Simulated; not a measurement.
Level of theory: DFT PBE, scalar-relativistic, plane waves, PAW. All cells share a 420 eV cutoff and Γ-centred k meshes spaced at most about 0.3 Å⁻¹ (about 0.25 or finer for metals, 2π included). No spin polarisation.

Each guess is relaxed in cell and atoms at zero pressure, on a coarse mesh first where it starts far from rest and then on a converged one. The steps can't lower the symmetry of the start, but it can rise. Energies are static (0 K, no zero-point motion).

Two unrelaxed guesses for Si₃S₂:

A.

Space group P-3m1 (No. 164). a = 4.174 Å, b = 4.174 Å, c = 6.601 Å, α = 90.00°, β = 90.00°, γ = 120.00°
```tsv
atom	site	symmetry	x	y	z
Si	2d	3m.	0.6667	0.3333	0.3573
Si	1a	-3m.	0.0000	0.0000	0.0000
S	2d	3m.	0.6667	0.3333	0.7670
```

B.

Space group Im-3m (No. 229). a = 7.326 Å, b = 7.326 Å, c = 7.326 Å, α = 90.00°, β = 90.00°, γ = 90.00°
```
atom  site  symmetry       x       y       z
  Si   12e      4m.m  0.2318  0.0000  0.0000
   S    2a      m-3m  0.0000  0.0000  0.0000
   S    6b    4/mm.m  0.5000  0.0000  0.0000
```

Task: Where do they end, and which end is lower?

Result: A ends lower, by 0.90 eV/atom. A: P-3m1 at 19.9 Å³/atom → P-3m1 at 20.9 Å³/atom; B: Im-3m at 19.7 Å³/atom → Im-3m at 35.4 Å³/atom. Counting S atoms around Si (those within 1.25 times the shortest such distance or 1.15 times the sum of covalent radii; a plus sign parts nearer from farther groups; the shortest distance is added where it is long for a bond; a slash parts the counts of unlike sites), the end of A has Si 3+1 from 3.8 Å/6 and the end of B has Si 2. The end of A holds Si–Si nets (shortest 2.27 Å); in the end of B the shortest Si–Si distance is 3.18 Å. End of A. Conventional cell: a = 3.454 Å, c = 10.131 Å. Si on a site of symmetry 3m has 3 Si at 2.27 Å; around Si on a site of symmetry -3m lie 6 S at 2.38 Å; S is surrounded by 3 Si at 2.38 Å. End of B. Conventional cell: a = 8.912 Å. Around Si lie 2 S at 2.21–2.25 Å; S on a site of symmetry m-3m is surrounded by 6 Si at 2.25 Å; S on a site of symmetry 4/mmm has 2 Si at 2.21 Å.

Ends held by symmetry can be saddle points. Neither end is the lowest form computed: that has space group P-1 (No. 2) and lies 119 meV/atom below the better end. Even the lowest of the cells shown lies +0.08 eV/atom against the elements. No dispersion correction is applied, so the spacing and binding between layers, chains or molecules are poorly described (P-3m1), and this can change margins and order among such cells. Some types were kept out of the candidates beforehand, so the set may lack a known form.
